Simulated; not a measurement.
Theory: DFT PBE, scalar-relativistic, plane waves, PAW. All cells share a 420 eV cutoff and Γ-centred k meshes spaced at most about 0.3 Å⁻¹ (about 0.25 or finer for metals, 2π included). Collinear spin in cells that started with moments and kept them past the coarse steps, no spin elsewhere.

All energies are static (0 K, no zero-point motion). All come from trial cells, and lower structures may exist.

Problem. Order these relaxed structures of K₃PRu by energy, lowest first, with the energy over the lowest of them.
A.

```
CELL_PARAMETERS angstrom
6.21352 0.00000 0.00000
0.00000 6.21352 0.00000
0.00000 0.00000 6.21352
ATOMIC_POSITIONS crystal
K 0.50000 0.00000 0.00000
K 0.00000 0.50000 0.00000
K 0.00000 0.00000 0.50000
P 0.00000 0.00000 0.00000
Ru 0.50000 0.50000 0.50000
```

B.

```
CELL_PARAMETERS angstrom
6.06637 0.00000 0.00000
0.00000 6.06637 0.00000
0.00000 0.00000 6.06637
ATOMIC_POSITIONS crystal
K 0.00000 0.50000 0.50000
K 0.50000 0.50000 0.00000
K 0.50000 0.00000 0.50000
P 0.00000 0.00000 0.00000
Ru 0.50000 0.50000 0.50000
```

Solution. A (0 meV/atom), B (203 meV/atom). Forms: A antiperovskite type, Pm-3m, moments up to 3.1 μB; B antiperovskite type, Pm-3m, moments up to 2.0 μB. Counting K or Ru atoms around P (for each partner element, those within 1.25 times its shortest distance or 1.15 times the sum of covalent radii, where it is the nearest in units of that sum or under 1.3; the shortest distance is added where it is long for a bond): A has P 6; B has P 12 from 4.3 Å. Even the lowest lies +0.98 eV/atom against the elements.

Another magnetic order may lie lower. Cells relaxed within their symmetry can be saddle points. Some candidate types were left out of the draw beforehand, so a known form may be missing.

Of two of the runs behind this (PBE cell relaxation; inputs of 5 atoms), the shorter took 52 s of wall time and the longer 61 s, on one thread of Arm Neoverse V1. Launch command: `dft run input.yaml --threads 1 --pin off --max-ram 2048MiB --backend cpu --events-out ev --progress --plain --runs-dir out`. The hosts were shared, so the times are rough. The program was a development build.
